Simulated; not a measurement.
Pressure against volume in Mg₃MnP₃

The cell was found from a structure generator's guess, not taken from experiment.

These are results of DFT PBE, scalar-relativistic, plane waves, PAW, not measurements. Plane waves to 420 eV, a 6×6×6 mesh through Γ for the 7-atom cell and 0.10 eV Gaussian smearing; collinear spin.

```yaml
crystal:
  lattice:
    - [5.15672, 0.00000, 0.00000]
    - [0.00000, 5.15672, 0.00000]
    - [0.00000, 0.00000, 5.15672]
  atoms:
    - { symbol: Mg, position: [0.00000, 0.50000, 0.50000] }
    - { symbol: Mg, position: [0.50000, 0.00000, 0.50000] }
    - { symbol: Mg, position: [0.50000, 0.50000, 0.00000] }
    - { symbol: Mn, position: [0.00000, 0.00000, 0.00000] }
    - { symbol: P, position: [0.50000, 0.00000, 0.00000] }
    - { symbol: P, position: [0.00000, 0.50000, 0.00000] }
    - { symbol: P, position: [0.00000, 0.00000, 0.50000] }
```

The cell was set to several volumes, with shape and atoms relaxed at each where symmetry leaves them free. Pressure is positive in compression, and energies count from the lowest row. No row has a gap on its mesh.

```csv
row,V (Å³/atom),P (GPa),ΔE (meV/atom),largest moment (μB)
1,17.239,10.28,67.6,3.23
2,17.826,7.10,35.9,3.33
3,18.414,?,?,?
4,19.002,2.02,3.5,3.49
5,19.589,-0.03,0.0,3.56
6,20.177,-1.80,3.5,3.63
7,20.765,-3.32,13.0,3.69
8,21.548,-5.02,33.6,3.77
```

Task: Find B = −V·ΔP/ΔV from rows 4 and 6 and from rows 1 and 2, and from the two its slope B′ and its value B0 at zero pressure.

Result: Rows 4 and 6 give −(19.002 + 20.177)/2 × (-1.80 − (2.02))/(20.177 − 19.002) = 63.7 GPa at a mean pressure of 0.11 GPa. Rows 1 and 2 give −(17.239 + 17.826)/2 × (7.10 − (10.28))/(17.826 − 17.239) = 95.0 GPa at a mean pressure of 8.69 GPa. So B′ = (95.0 − 63.7)/(8.69 − (0.11)) = 3.65 and B0 = 63.7 − 3.65 × (0.11) = 63.3 GPa. A third-order Birch–Murnaghan fit to all the energies gives B0 = 63.2 GPa and B′ = 3.8.

Task: Estimate the pressure and energy of row 3.

Result: From row 5, V0 = 19.589 × (1 + (-0.03)/63.3) = 19.580 Å³/atom. Murnaghan's form P = (B0/B′)·[(V0/V)^B′ − 1] gives (63.3/3.65) × [(19.580/18.414)^3.65 − 1] = 4.36 GPa; the computed pressure is 4.37 GPa, so the estimate is off by -0.01 GPa. The work of compression from row 4, with the mean of the two pressures, gives ΔE = 3.5 + (4.36 + 2.02)/2 × (19.002 − 18.414)/160.2 × 1000 = 15.2 meV/atom (1 eV/Å³ = 160.2 GPa); the computed value is 15.1 meV/atom. Its largest moment is 3.42 μB.

The magnetic state reached may not be the lowest. All volumes keep the k mesh of the relaxed cell. The moments change along the series, which bends the curve. A later test with randomly moved atoms came back to the same energy, though modes that don't fit the test's cell weren't probed.

Wall-clock times with 7 atoms in the input, where recorded: PBE single point (7 runs), 20 to 26 s each; PBE cell relaxation (2 runs), 14 to 36 s each. They ran on one thread of Arm Neoverse V1. Launch command: `dft run input.yaml --threads 1 --pin off --max-ram 2560MiB --backend cpu --events-out ev --progress --plain --runs-dir out`. The times give a sense of scale, and aren't a controlled comparison. The hosts were shared, and the program was a development build.
